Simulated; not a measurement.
An input:

```yaml
crystal:
  lattice:
    - [3.8063506741, 0.0, 0.0]
    - [-1.903175337, 3.2963963795, 0.0]
    - [0.0, 0.0, 6.2295254414]
  atoms:
    - { symbol: La, position: [0.3333333333, 0.6666666667, 0.25], spin: 0.377 }
    - { symbol: La, position: [0.6666666667, 0.3333333333, 0.75], spin: 0.377 }
hamiltonian:
  xc: r2scan
  pseudopotentials:
    kind: paw
    paw:
      La: "pseudopotentials/La.paw"
basis:
  ecutwfc: 500
  fft_grid_basis: typed
kpoints:
  mp_grid: { grid: [16, 16, 9], shift: [0, 0, 0] }
magnetization:
  spin_polarized: true
scf:
  occupations: { method: fermi_dirac, width: 0.05 }
output:
  write_density: true
  write_potential: true
  elf: true
  volumetric_format: npy
```

Output

```
Engine: dft, x86_64-unknown-linux-gnu
Pseudopotentials: kind: paw
Pseudopotential: La, paw, valence charge 11, recommended cutoff 500 eV (meta_gga) 
Functional definition: r2SCAN
  parameter k0 = 0.174
  parameter k1 = 0.065
  parameter a1 = 4.9479
  exchange = r2scan_x(k0 = k0, k1 = k1, a1 = a1)
  correlation = r2scan_c
Crystal: 2 atoms, lattice volume = 78.163 Å³
Basis set: ecut = 500 eV, 1973 PW (Γ), exchange–correlation on 120×120×192 points (64 copies of the dense FFT grid, shifted against one another)
Bands: 16, of which v1, the nominal top of the filled ones, is band 11 counted from 1 (10 counted from 0)
Symmetry: 24 space group operations
Space group: P63/mmc (ITA 194), of the structure as read, at distance tolerance 4.3e-5 Å
Magnetic group: BNS 194.263 (UNI 1493), of the structure as read, at distance tolerance 4.3e-5 Å
k-points: 150 of 2304
Non-local potential: La, projectors of the file, l = 0: 3, l = 1: 2, l = 2: 2, l = 3: 3
PAW form: soft (Blöchl's): semilocal exchange-correlation on the pseudo side does not see the compensation charge
PAW frozen core: La, regenerated for the run's functional (the file was generated under x = pbe(κ = 0.804, μ = 0.2195149727645171), c = pbe(β = 0.06672455060314922))
PAW one-centre angular grid: La, 974 points (default); XC on 160 Gauss nodes
Initial density: superposition of atomic densities (chi_scale 0.1, normalization cell)
Starting moments: Σ|m| = 0.754 μB on 2 of 2 sites
Initial wavefunctions: pseudopotential atomic-orbital guess
Functional: x = r2scan, c = r2scan; τ floored in thin density (d = 2e-4 eV/Å³)
iter 1 solved again at ethr=2.57e-3 eV; its pass at ethr=3.10e-3 eV (dr2=5.65e-1 eV) is discarded
SCF iter   1: F=—  HF=-12529.190139 eV  |F-HF|=—  |Δ(HF+E_count)|=         —  Δρ=1.93e-2 (↑1.93e-2 ↓6.86e-3)  dr2=6.07e-1  dr2_τ=1.61e-3  dr2_m=3.74e-2  M=0.373 μB ∫|m|=0.373 μB  β_m=0.59  ethr=2.57e-3  ⟨swp⟩=3.0  Hψ=36060  notcnv=0
Mixer restart at iter 1: flushing history
spin=Collinear: Kerker preconditioning applied to the charge; magnetization (m = ρ↑ − ρ↓) channel mixes plain (no charge-response kernel on spin).
SCF iter   2: F=—  HF=-12529.271187 eV  |F-HF|=—  |Δ(HF+E_count)|=   8.10e-2  Δρ=1.19e-2 (↑1.19e-2 ↓6.53e-3)  dr2=2.98e-1  dr2_τ=1.71e-3  dr2_m=7.05e-3  M=0.350 μB ∫|m|=0.350 μB  β_m=0.30  ethr=2.57e-3  ⟨swp⟩=3.1  Hψ=8343  notcnv=0  κ⁻¹=1.0e0(r=1)
...
SCF iter  19: F=—  HF=-12529.318219 eV  |F-HF|=—  |Δ(HF+E_count)|=   8.45e-5  Δρ=6.25e-5 (↑6.25e-5 ↓3.40e-5)  dr2=3.91e-6  dr2_τ=4.77e-8  dr2_m=1.28e-6  M=1.038 μB ∫|m|=1.263 μB  β_m=1.00  ethr=1.25e-8  ⟨swp⟩=3.2  Hψ=9812  notcnv=0  defer=4  κ⁻¹=1.8e-6(r=8)
SCF iter  20: F=—  HF=-12529.318250 eV  |F-HF|=—  |Δ(HF+E_count)|=   3.09e-5  Δρ=1.77e-5 (↑1.77e-5 ↓1.07e-5)  dr2=6.09e-7  dr2_τ=3.76e-9  dr2_m=7.09e-8  M=1.024 μB ∫|m|=1.244 μB  β_m=1.00  ethr=1.25e-8  ⟨swp⟩=3.1  Hψ=9386  notcnv=0  defer=4  κ⁻¹=2.1e-6(r=8)
SCF iter  21: F=—  HF=-12529.318249 eV  |F-HF|=—  |Δ(HF+E_count)|=   1.35e-6  Δρ=1.86e-5 (↑1.86e-5 ↓1.18e-5)  dr2=2.33e-7  dr2_τ=5.23e-9  dr2_m=1.45e-7  M=1.026 μB ∫|m|=1.246 μB  β_m=1.00  ethr=2.77e-9  ⟨swp⟩=2.5  Hψ=8363  notcnv=0  defer=4  κ⁻¹=3.4e-5(r=8)
SCF iter  22: F=—  HF=-12529.318250 eV  |F-HF|=—  |Δ(HF+E_count)|=   1.92e-6  Δρ=7.83e-6 (↑7.83e-6 ↓4.85e-6)  dr2=4.01e-8  dr2_τ=7.91e-10  dr2_m=2.49e-8  M=1.023 μB ∫|m|=1.242 μB  β_m=1.00  ethr=1.06e-9  ⟨swp⟩=3.0  Hψ=9211  notcnv=0  defer=4  κ⁻¹=7.3e-6(r=8)
SCF iter  23: F=—  HF=-12529.318251 eV  |F-HF|=—  |Δ(HF+E_count)|=   2.87e-7  Δρ=3.89e-6 (↑3.89e-6 ↓2.65e-6)  dr2=8.69e-9  dr2_τ=2.08e-10  dr2_m=6.43e-9  M=1.022 μB ∫|m|=1.241 μB  β_m=1.00  ethr=1.82e-10  ⟨swp⟩=3.0  Hψ=9144  notcnv=0  defer=4  κ⁻¹=2.7e-6(r=8)
SCF iter  24: F=—  HF=-12529.318251 eV  |F-HF|=—  |Δ(HF+E_count)|=   1.01e-7  Δρ=5.98e-7 (↑5.98e-7 ↓5.88e-7)  dr2=2.76e-10  dr2_τ=5.65e-12  dr2_m=1.14e-10  M=1.021 μB ∫|m|=1.239 μB  β_m=1.00  ethr=3.95e-11  ⟨swp⟩=3.9  Hψ=11212  notcnv=0  defer=4  κ⁻¹=6.2e-7(r=8)
SCF iter  25: F=-12529.318251 eV  HF=-12529.318251 eV  |F-HF|=2.64e-10  |Δ(HF+E_count)|=   3.50e-9  Δρ=2.51e-7 (↑2.48e-7 ↓2.51e-7)  dr2=1.02e-10  dr2_τ=8.38e-13  dr2_m=5.66e-12  M=1.021 μB ∫|m|=1.239 μB  ethr=1.26e-12  ⟨swp⟩=3.8  Hψ=23971  notcnv=0
SCF 1 converged in 25 iterations: F = -12529.318251 eV  dr2 = 1.02e-10
at 1 of the mixer's solves, the last at iteration 10, it left a direction of its history that read negative out of its fit and stepped the other way along it
this state was not tested for a lower state beside it, because the mixer in use, unlike msr1, does not test its closes by its own steps (another_mixer; see scf.mixing.algorithm and scf.lower_state_search)
SCF converged after 25 iterations
Magnetization: 1.0210 μB (11.5105 up, 10.4895 down)
Absolute magnetization: 1.2396 μB (∫|ρ↑−ρ↓|, with the PAW one-centre terms)
Spin contamination: 0.1287 ħ² per cell (⟨S²⟩ above its minimum at these occupations)
Per-site moments (μB) at R_I (Å): [(0.33472905535202274, 1.5701196530703885), (0.3347290553520228, 1.5701196530703885)]
Free energy (F): -12529.318251 eV
Harris-Foulkes:  -12529.318251 eV  (|F-HF|=2.64e-10)
Internal energy: -12529.291934 eV  (E = F + TS)
E sigma→0 (E₀):  -12529.305092 eV
Entropy (-TS):   -0.026317 eV (-13.159 meV/atom)
Fermi energy:    10.540521 eV
--- Per-component energies (eV) ---
  E_band       = -117.560279
  E_kinetic    = 383.911615
  E_local      = -698.294336  (includes V_loc(G=0)·N_el)
  E_nonlocal   = 186.058541
  E_hartree    = 218.836737
  E_xc         = -263.179920
  E_vxc        = -319.558287  (∫ρ·V_xc dr)
  E_paw        = -10873.895343  (= ΣΔE_a)
  E_vpaw       = -123.933955  (= ΣTr[D̂ρ^β])
  E_aug_tail   = 0.000000  (compensation charges beyond the density's cutoff)
  E_vtau       = 16.582629  (kinetic-family band-sum trace: ∫τ·v_τ [+ j·A + Jᵃ·Aᵃ] dr)
  E_ewald      = -1482.866254
  E_core_change = 0.137025  (= ΣΔE_core)
  E_smearing   = -0.026317  (= −TS)
  E_closure    = 0.000000  (closes the sum)
  Σ components = -12529.318251   (vs F -12529.318251, Δ=0.00e0)
--- Band table (eV; the first three rows and the last of 300) ---
  k-point 0 ↑: bands = ["-23.6626", "-23.4824", "-7.5812", "-6.4445", "-6.4445", "-6.3005", "-6.2858", "-6.2858", "6.9268", "8.3487", "11.6742", "11.8196", "11.8196", "12.0970", "12.1850", "12.2270"]
  k-point 1 ↑: bands = ["-23.6573", "-23.4880", "-7.5467", "-6.4397", "-6.4397", "-6.3443", "-6.2907", "-6.2907", "7.0216", "8.3728", "11.5827", "11.8101", "11.8101", "12.0040", "12.0297", "12.1956"]
  k-point 2 ↑: bands = ["-23.6420", "-23.5040", "-7.4460", "-6.4680", "-6.4262", "-6.4262", "-6.3047", "-6.3047", "7.2896", "8.4299", "11.3188", "11.6828", "11.7940", "11.7940", "11.9789", "12.1146"]
  k-point 149 ↓: bands = ["-23.3153", "-23.3130", "-7.0948", "-7.0930", "-6.9021", "-6.8415", "-6.3634", "-6.3505", "9.8664", "10.0509", "10.3977", "10.4064", "11.8804", "11.9286", "12.2058", "12.2363"]
```

Run time: a run of the calculation behind this (2 atoms in its input) took 77 s of wall time on 2 threads of Arm Neoverse V1, with a peak memory of 0.76 GiB. Launch command: `dft run input.yaml --threads 2 --pin off --max-ram 6144MiB --backend cpu --events-out ev --progress --plain --runs-dir out`. The host was shared, so the time is rough. The program was a development build.
